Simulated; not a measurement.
# ThSi2 (I4_1/amd): how the settings move a single-point run

How sensitive is a single-point run of ThSi2 (I4_1/amd) to its settings? A reference run comes first, then three runs with altered input.

Program: an electronic-structure code. Level of theory: reference: DFT PBE, scalar-relativistic, plane waves, PAW. These are calculated values, not measurements.

7 further runs of the same task are left out: 7 set aside as unsound or not needed.

## 1. The system as given

Symmetry: I4_1/amd, No. 141, tetragonal system. Conventional cell: a = 4.126 Å, b = 4.126 Å, c = 14.346 Å, α = 90.00°, β = 90.00°, γ = 90.00°. Th (site symmetry -4m2) has 12 Si at 3.15 to 3.16 Å as nearest neighbours. Si (site symmetry 2mm) has 3 Si at 2.38 to 2.40 Å and 6 Th at 3.15 to 3.16 Å as nearest neighbours.

Structure file:

```
Th Si
1.0
    -2.06300    2.06300    7.17299
     2.06300   -2.06300    7.17299
     2.06300    2.06300   -7.17299
Th Si
2 4
Direct
  0.00000 0.00000 0.00000
  0.75000 0.25000 0.50000
  0.41650 0.41650 0.00000
  0.16650 0.66650 0.50000
  0.33350 0.83350 0.50000
  0.58350 0.58350 0.00000
```

## 2. Reference

File input.yaml:

```yaml
crystal:
  lattice:
    - [-2.0629985215, 2.0629985215, 7.1729948594]
    - [2.0629985215, -2.0629985215, 7.1729948594]
    - [2.0629985215, 2.0629985215, -7.1729948594]
  atoms:
    - { symbol: Th, position: [0.0, 0.0, 0.0] }
    - { symbol: Th, position: [0.75, 0.25, 0.5] }
    - { symbol: Si, position: [0.4165, 0.4165, 0.0] }
    - { symbol: Si, position: [0.1665, 0.6665, 0.5] }
    - { symbol: Si, position: [0.3335, 0.8335, 0.5] }
    - { symbol: Si, position: [0.5835, 0.5835, 0.0] }
basis:
  ecutwfc: 420
  ecutrho_ratio: 4
kpoints:
  mp_grid: { grid: [8, 8, 8] }
hamiltonian:
  xc: pbe
scf:
  occupations: { method: gaussian, width: 0.05 }
output:
  forces: true
  stress: true
  eigenvalues: true
```

On the command line:

```sh
$ dft run input.yaml --threads 8 --pin off --max-ram 12288MiB --backend cpu --events-out ev --progress --plain --runs-dir out
```

From the output:

```text
[...]
Basis set: ecut = 420 eV, 2363 PW (Γ), FFT grids on a1+a3, a2+a3, a3, exchange–correlation on 60×60×108 points (8 copies of the dense FFT grid, shifted against one another)
[...]
k-points: 59 of 512
[...]
SCF iter   1: F=—  HF=-29014.242782 eV  |F-HF|=—  |Δ(HF+E_count)|=         —  Δρ=2.34e-3  dr2=7.07e-3  ethr=1.77e-3  ⟨swp⟩=6.8  Hψ=8229  notcnv=0
preconditioner: auto → Kerker (q_TF=auto, 2.265 Å⁻¹)  [metal: Δε(μ)=0.016 eV  Ē_g=10.013 eV  σ=0.050 eV  W_gap=0.18  n_scr=24 (ndim 8)  ℏωp=20.2 eV  f_vac=0.000  D(μ)=4.72/eV (n_scr^D=34)]
SCF iter   2: F=—  HF=-29014.241722 eV  |F-HF|=—  |Δ(HF+E_count)|=   1.06e-3  Δρ=1.44e-3  dr2=3.10e-3  ethr=1.77e-5  ⟨swp⟩=2.3  Hψ=3017  notcnv=0
[...]
SCF iter   5: F=—  HF=-29014.241305 eV  |F-HF|=—  |Δ(HF+E_count)|=   1.87e-6  Δρ=1.59e-5  dr2=3.67e-7  ethr=2.39e-8  ⟨swp⟩=2.5  Hψ=2327  notcnv=0
SCF iter   6: F=-29014.241305 eV  HF=-29014.241305 eV  |F-HF|=1.14e-8  |Δ(HF+E_count)|=   7.95e-8  Δρ=3.17e-6  dr2=2.19e-8  ethr=2.50e-10  ⟨swp⟩=10.2  Hψ=7402  notcnv=0
[...]
SCF converged after 6 iterations
Free energy (F): -29014.241305 eV
[...]
E sigma→0 (E₀):  -29014.238263 eV
[...]
Fermi energy:    13.291700 eV
[...]
  P = ⅓ Tr σ = 1.1002 GPa (11.002 kbar)
[...]
```

It took 1.8 s on 8 threads of Arm Neoverse V1, shared host; peak memory 0.62 GiB.

## 3. Changed: dr2_threshold 1.0e-08

File input.yaml:

```yaml
crystal:
  lattice:
    - [-2.059459261804, 2.059459261804, 7.197670177258]
    - [2.059459261804, -2.059459261804, 7.197670177258]
    - [2.059459261804, 2.059459261804, -7.197670177258]
  atoms:
    - { symbol: Th, position: [-3.023011151513e-20, -3.023011151513e-20, 8.168637465205e-35] }
    - { symbol: Th, position: [0.75, 0.25, 0.5] }
    - { symbol: Si, position: [0.4168105007822, 0.4168105007822, -7.087556472684e-34] }
    - { symbol: Si, position: [0.1668105007822, 0.6668105007822, 0.5] }
    - { symbol: Si, position: [0.3331894992178, 0.8331894992178, 0.5] }
    - { symbol: Si, position: [0.5831894992178, 0.5831894992178, 5.44825665544e-34] }
basis:
  ecutwfc: 420
  ecutrho_ratio: 4
kpoints:
  mp_grid: { grid: [8, 8, 8] }
hamiltonian:
  xc: pbe
scf:
  occupations: { method: gaussian, width: 0.05 }
  convergence: { dr2_threshold: 1.0e-08 }
output:
  forces: true
  stress: true
```

On the command line:

```sh
$ dft run input.yaml --threads 8 --pin off --max-ram 12288MiB --backend cpu --events-out ev --progress --plain --runs-dir out
```

What it wrote, cut to the lines that bear on the results:

```text
Warning: output.stress: scf.convergence.dr2_threshold = 1e-8 eV is looser than the 6e-10 eV advised for a printed stress (1e-10 eV for each atom of the cell: 6). What an SCF threshold leaves in a stress goes as its square root, and in the free energy as the threshold itself, and one [...]
Warning: RAYON_NUM_THREADS=8 ignored (pool sized by the plan → 8); use --threads N
[...]
Pseudopotentials: kind: paw
Pseudopotential: Th, paw, valence charge 12, recommended cutoff 420 eV (normal), Th.paw
Pseudopotential: Si, paw, valence charge 4, recommended cutoff 420 eV (normal), Si.paw
Functional definition: PBE
[...]
Crystal: 6 atoms, lattice volume = 122.112 Å³
Basis set: ecut = 420 eV, 2365 PW (Γ), FFT grids on a1+a3, a2+a3, a3, exchange–correlation on 60×60×108 points (8 copies of the dense FFT grid, shifted against one another)
Bands: 26, of which v1, the nominal top of the filled ones, is band 20 counted from 1 (19 counted from 0)
Symmetry: 16 space group operations
Space group: I41/amd (ITA 141), of the structure as read, at distance tolerance 5.0e-5 Å
k-points: 59 of 512
[...]
SCF iter   1: F=—  HF=-29014.243384 eV  |F-HF|=—  |Δ(HF+E_count)|=         —  Δρ=2.40e-3  dr2=8.00e-3  ethr=1.77e-3  ⟨swp⟩=6.7  Hψ=8190  notcnv=0
[...]
SCF iter   7: F=-29014.241520 eV  HF=-29014.241520 eV  |F-HF|=7.64e-11  |Δ(HF+E_count)|=   1.07e-9  Δρ=4.10e-7  dr2=2.50e-10  ethr=2.50e-11  ⟨swp⟩=4.8  Hψ=5411  notcnv=0
[...]
SCF converged after 7 iterations
Free energy (F): -29014.241520 eV
[...]
E sigma→0 (E₀):  -29014.239004 eV
Entropy (-TS):   -0.005033 eV (-0.839 meV/atom)
Fermi energy:    13.296817 eV
[...]
--- Forces (eV/Å), atoms counted from 1 ---
  atom   1  Th     0.00000000     0.00000000     0.00000000
  atom   2  Th     0.00000000     0.00000000     0.00000000
  atom   3  Si     0.00000000     0.00000000    -0.00374485
  atom   4  Si     0.00000000    -0.00000000    -0.00374485
  atom   5  Si     0.00000000     0.00000000     0.00374485
  atom   6  Si     0.00000000    -0.00000000     0.00374485
[...]
--- Stress (GPa, compression-positive) ---
        1.137788       0.000000       0.000000
        0.000000       1.137788       0.000000
        0.000000      -0.000000       1.062407
  P = ⅓ Tr σ = 1.1127 GPa (11.127 kbar)
```

Wall time 1.9 s (8 threads of Arm Neoverse V1, shared host); peak memory 0.62 GiB.

Changing the convergence setting and cell hardly moves the energy: 0.0 meV/atom.

## 4. Variant: hubbard.sites [{species: Th, l: f, u_eff: 4.0}], hubbard.double_counting amf

File input.yaml:

```yaml
crystal:
  lattice:
    - [-2.059459261804, 2.059459261804, 7.197670177258]
    - [2.059459261804, -2.059459261804, 7.197670177258]
    - [2.059459261804, 2.059459261804, -7.197670177258]
  atoms:
    - { symbol: Th, position: [-3.023011151513e-20, -3.023011151513e-20, 8.168637465205e-35] }
    - { symbol: Th, position: [0.75, 0.25, 0.5] }
    - { symbol: Si, position: [0.4168105007822, 0.4168105007822, -7.087556472684e-34] }
    - { symbol: Si, position: [0.1668105007822, 0.6668105007822, 0.5] }
    - { symbol: Si, position: [0.3331894992178, 0.8331894992178, 0.5] }
    - { symbol: Si, position: [0.5831894992178, 0.5831894992178, 5.44825665544e-34] }
basis:
  ecutwfc: 420
  ecutrho_ratio: 4
kpoints:
  mp_grid: { grid: [8, 8, 8] }
hamiltonian:
  xc: pbe
  hubbard: { sites: [{ species: Th, l: f, u_eff: 4.0 }], double_counting: amf }
scf:
  occupations: { method: gaussian, width: 0.05 }
output:
  forces: true
  stress: true
  write_density: true
  write_potential: true
  elf: true
  volumetric_format: npy
```

On the command line:

```sh
$ dft run input.yaml --threads 8 --pin off --max-ram 12288MiB --backend cpu --events-out ev --progress --plain --runs-dir out
```

What it wrote, cut to the lines that bear on the results:

```text
Warning: RAYON_NUM_THREADS=8 ignored (pool sized by the plan → 8); use --threads N
[...]
Th: projections on atomic orbitals take those of the free atom [Xe 4f14 5d10] 5f0 6s2 6p6 6d2 7s2, of charge +0.00 (hamiltonian.pseudopotentials.projection_atoms); the dataset's partial waves leave at most 9.8e-5 of an orbital's norm unspanned inside its sphere
Si: projections on atomic orbitals take those of the free atom [Ne] 3s2 3p2, of charge +0.00 (hamiltonian.pseudopotentials.projection_atoms); the dataset's partial waves leave at most 6.1e-8 of an orbital's norm unspanned inside its sphere
[...]
[... 4 set-up lines as earlier in the session ...]
[...]
Crystal: 6 atoms, lattice volume = 122.112 Å³
[...]
SCF converged after 7 iterations
Free energy (F): -29014.250848 eV
[...]
E sigma→0 (E₀):  -29014.248387 eV
Entropy (-TS):   -0.004921 eV (-0.820 meV/atom)
Fermi energy:    13.293722 eV
[...]
DFT+U double counting: amf (around mean field; hamiltonian.hubbard.double_counting)
--- Forces (eV/Å), atoms counted from 1 ---
  atom   1  Th     0.00000000     0.00000000     0.00000000
  atom   2  Th     0.00000000     0.00000000     0.00000000
  atom   3  Si     0.00000000    -0.00000000    -0.00344427
  atom   4  Si     0.00000000    -0.00000000    -0.00344427
  atom   5  Si     0.00000000    -0.00000000     0.00344427
  atom   6  Si     0.00000000     0.00000000     0.00344427
[...]
--- Stress (GPa, compression-positive) ---
        1.096316       0.000000      -0.000000
        0.000000       1.096316      -0.000000
        0.000000      -0.000000       1.146243
  P = ⅓ Tr σ = 1.1130 GPa (11.130 kbar)
--- Band table (eV; the first three rows and the last of 59) ---
[... band rows left out ...]
[...]
Occupation matrices written to <dir>
```

Run time: 3.6 s. Hardware: 8 threads of Arm Neoverse V1, shared host; peak memory 0.84 GiB.

Changing the Hubbard U and cell moves the energy by -1.6 meV/atom. The U term adds an energy of its own, so the shift says nothing about which run is better.

## 5. Changed: preconditioner resta

File input.yaml:

```yaml
crystal:
  lattice:
    - [-2.059459261804, 2.059459261804, 7.197670177258]
    - [2.059459261804, -2.059459261804, 7.197670177258]
    - [2.059459261804, 2.059459261804, -7.197670177258]
  atoms:
    - { symbol: Th, position: [-3.023011151513e-20, -3.023011151513e-20, 8.168637465205e-35] }
    - { symbol: Th, position: [0.75, 0.25, 0.5] }
    - { symbol: Si, position: [0.4168105007822, 0.4168105007822, -7.087556472684e-34] }
    - { symbol: Si, position: [0.1668105007822, 0.6668105007822, 0.5] }
    - { symbol: Si, position: [0.3331894992178, 0.8331894992178, 0.5] }
    - { symbol: Si, position: [0.5831894992178, 0.5831894992178, 5.44825665544e-34] }
basis:
  ecutwfc: 420
  ecutrho_ratio: 4
kpoints:
  mp_grid: { grid: [8, 8, 8] }
hamiltonian:
  xc: pbe
scf:
  occupations: { method: gaussian, width: 0.05 }
  mixing: { preconditioner: resta }
output:
  forces: true
  stress: true
```

On the command line:

```sh
$ dft run input.yaml --threads 8 --pin off --max-ram 12288MiB --backend cpu --events-out ev --progress --plain --runs-dir out
```

What it wrote, cut to the lines that bear on the results:

```text
Warning: RAYON_NUM_THREADS=8 ignored (pool sized by the plan → 8); use --threads N
[...]
[... 4 set-up lines as earlier in the session ...]
[...]
Crystal: 6 atoms, lattice volume = 122.112 Å³
Basis set: ecut = 420 eV, 2365 PW (Γ), FFT grids on a1+a3, a2+a3, a3, exchange–correlation on 60×60×108 points (8 copies of the dense FFT grid, shifted against one another)
Bands: 26, of which v1, the nominal top of the filled ones, is band 20 counted from 1 (19 counted from 0)
[... 2 set-up lines as earlier in the session ...]
k-points: 59 of 512
[...]
SCF iter   1: F=—  HF=-29014.243384 eV  |F-HF|=—  |Δ(HF+E_count)|=         —  Δρ=2.40e-3  dr2=8.00e-3  ethr=1.77e-3  ⟨swp⟩=6.7  Hψ=8190  notcnv=0
[...]
SCF iter   6: F=-29014.241520 eV  HF=-29014.241520 eV  |F-HF|=2.23e-8  |Δ(HF+E_count)|=   1.24e-6  Δρ=8.48e-6  dr2=4.30e-8  ethr=2.50e-10  ⟨swp⟩=3.2  Hψ=6690  notcnv=0
[...]
SCF converged after 6 iterations
Free energy (F): -29014.241520 eV
[...]
E sigma→0 (E₀):  -29014.239004 eV
Entropy (-TS):   -0.005033 eV (-0.839 meV/atom)
Fermi energy:    13.296826 eV
[...]
--- Forces (eV/Å), atoms counted from 1 ---
  atom   1  Th     0.00000000     0.00000000     0.00000000
  atom   2  Th     0.00000000     0.00000000     0.00000000
  atom   3  Si     0.00000000     0.00000000    -0.00374012
  atom   4  Si     0.00000000     0.00000000    -0.00374012
  atom   5  Si    -0.00000000     0.00000000     0.00374012
  atom   6  Si     0.00000000     0.00000000     0.00374012
[...]
--- Stress (GPa, compression-positive) ---
        1.137783       0.000000       0.000000
        0.000000       1.137783       0.000000
       -0.000000       0.000000       1.062390
  P = ⅓ Tr σ = 1.1127 GPa (11.127 kbar)
```

It took 1.8 s on 8 threads of Arm Neoverse V1, shared host; peak memory 0.61 GiB.

Changing the mixing and cell leaves the energy as it was (0.0 meV/atom).

## 6. Side by side

| run | ending | energy change | pressure (GPa) | gap (eV) | force (eV/Å) | cycles | time |
| --- | --- | --- | --- | --- | --- | --- | --- |
| reference | converged | 0 | 1.1 | 0.00 | 0.02 | 6 | 1.8 s |
| 1: dr2_threshold 1.0e-08 | converged | 0.0 meV/atom (other cell) | 1.1 | 0.00 | 0.00 | 7 | 1.9 s |
| 2: hubbard.sites [{species: Th, l: f, u_eff: 4.0}], hubbard.double_counting amf | converged | -1.6 meV/atom (U changed: no physical gain or loss) (other cell) | 1.1 | 0.00 | 0.00 | 7 | 3.6 s |
| 3: preconditioner resta | converged | 0.0 meV/atom (other cell) | 1.1 | 0.00 | 0.00 | 6 | 1.8 s |

Times don't compare one to one where runs were asked for different outputs or read a saved state (see the inputs); cycles may leave out searches for a lower state.

Residual by cycle in the longest SCF loop of each run; runs are numbered as in the table. The quantity is the density residual dr2, in eV.

| cycle | reference | run 1 | run 2 | run 3 |
| --- | --- | --- | --- | --- |
| 1 | 0.00707 | 0.008 | 0.734 | 0.008 |
| 2 | 0.0031 | 0.00333 | 0.234 | 0.00108 |
| 3 | 8.9e-5 | 8.7e-5 | 0.0047 | 3.2e-4 |
| 4 | 9.6e-6 | 8.5e-6 | 2.1e-4 | 6.2e-5 |
| 5 | 3.7e-7 | 2.7e-7 | 8.0e-6 | 1.5e-6 |
| 6 | 2.2e-8 | 2.0e-8 | 4.1e-7 | 4.3e-8 |
| 7 | - | 2.5e-10 | 2.4e-8 | - |

**Reading.** A changed U is a change of model: its shifts are not errors of convergence.
